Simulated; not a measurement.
Method: DFT PBE, scalar-relativistic, plane waves, PAW. Cutoff 420 eV, Γ-centred meshes of about 0.25 Å⁻¹ or finer for metals and 0.3 Å⁻¹ for insulators (2π included), Gaussian smearing. No spin polarisation.

Relaxed structures of MgZnS, with energies over the first row. Coordination counts S atoms around Mg and Zn (those within 1.25 times the shortest such distance or 1.15 times the sum of covalent radii, 1.27 where that leaves under three; the shortest distance is added where it exceeds 1.18 times the sum of covalent radii).

```json
{"#": "1", "form": "P4/nmm", "sites": "Mg 2c; Zn 2c; S 2c", "V (Å³/atom)": "18.0", "coordination": "Mg 5, Zn 1", "ΔE (meV/atom)": "0"}
{"#": "2", "form": "P4/nmm", "sites": "Mg 2c; Zn 2a; S 2c", "V (Å³/atom)": "19.0", "coordination": "Mg 5, Zn 4 from 3.5 Å", "ΔE (meV/atom)": "64"}
{"#": "3", "form": "Cmcm", "sites": "Mg 4c; Zn 4a; S 4c", "V (Å³/atom)": "19.4", "coordination": "Mg 4, Zn 4 from 3.1 Å", "ΔE (meV/atom)": "145"}
```

A further structure, relaxed alike:

```cif
data_structure
_symmetry_space_group_name_H-M 'Cmcm'
_symmetry_Int_Tables_number 63
_cell_length_a 3.6127
_cell_length_b 12.0868
_cell_length_c 5.1289
_cell_angle_alpha 90.000
_cell_angle_beta 90.000
_cell_angle_gamma 90.000
_cell_volume 223.96
loop_
_atom_site_label
_atom_site_type_symbol
_atom_site_symmetry_multiplicity
_atom_site_Wyckoff_symbol
_atom_site_fract_x
_atom_site_fract_y
_atom_site_fract_z
_atom_site_occupancy
Mg1 Mg 4 c 0.00000 0.66757 0.75000 1
Zn1 Zn 4 c 0.00000 0.97069 0.75000 1
S1 S 4 c 0.50000 0.82321 0.75000 1
```

Problem. Where does it fall in the ranking, and at what energy?

Solution. It falls between rows 2 and 3, 111 meV/atom above row 1, with space group Cmcm (No. 63) and 18.7 Å³/atom. Counting S atoms around Mg and Zn, this cell has Mg 4, Zn 2 and row 1 has Mg 5, Zn 1. Mg has 4 S at 2.57–2.61 Å and 2 Zn at 2.99 Å; Zn is surrounded by 2 S at 2.54 Å, 2 Zn at 2.66 Å and 2 Mg at 2.99 Å; S is surrounded by 2 Zn at 2.54 Å and 4 Mg at 2.57–2.61 Å.

Row 1 has imaginary phonons (to 59i cm⁻¹), so it is a saddle point at this level. A kick in its own cell came back all the same. Other cells relaxed within their symmetry can be saddle points.

Wall time of the runs, where recorded: PBE cell relaxation (4 runs, 6 atoms), 28 to 42 s each on one thread; PBE phonon run, 1.8 min on 3 threads. They ran on Intel Xeon 6975P-C (Granite Rapids). Launch command of the longest: `dft run input.yaml --threads 3 --pin off --max-ram 7680MiB --backend cpu --events-out ev --progress --plain --runs-dir out`. This isn't a like-for-like benchmark. The hosts were shared, and the program was a development build.
